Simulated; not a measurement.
Theory: DFT PBE, scalar-relativistic, plane waves, PAW. All cells share a 420 eV cutoff and Γ-centred k meshes spaced at most about 0.3 Å⁻¹ (2π included). No spin polarisation.

Temperature and zero-point effects are left out.

Two relaxed structures of CaO:

A. Space group I-43m (No. 217), cubic, a = 7.135 Å. Ca has 4 O at 2.22–2.28 Å; O is surrounded by 4 Ca at 2.22–2.28 Å.

B. Space group I4/mcm (No. 140), tetragonal, a = 7.938 Å, c = 4.771 Å. Ca has 5 O at 2.31–2.39 Å; around O lie 5 Ca at 2.31–2.39 Å.

Problem. Which is lower in energy, and by how much?

Solution. B is lower, by 132 meV/atom. A has space group I-43m (No. 217), 22.7 Å³/atom and a gap of 2.55 eV on its mesh; B has space group I4/mcm (No. 140), 18.8 Å³/atom and a gap of 2.37 eV. Counting O atoms around Ca (those within 1.25 times the shortest such distance or 1.15 times the sum of covalent radii), A has Ca 4 and B has Ca 5. The denser one is the lower, and pressure would at first widen the difference. Both come from invented guesses. Shaken at random and relaxed again, B came back. The lowest form computed isn't among them: it has the rock salt type, space group Fm-3m (No. 225), 14.1 Å³/atom, is reached from a measured cell (COD) and lies 120 meV/atom below the best shown.

Kohn–Sham gaps at this level usually fall short of measured ones. Cells without such a test can be saddle points. Some candidate types were left out of the draw beforehand, so a known form may be missing.
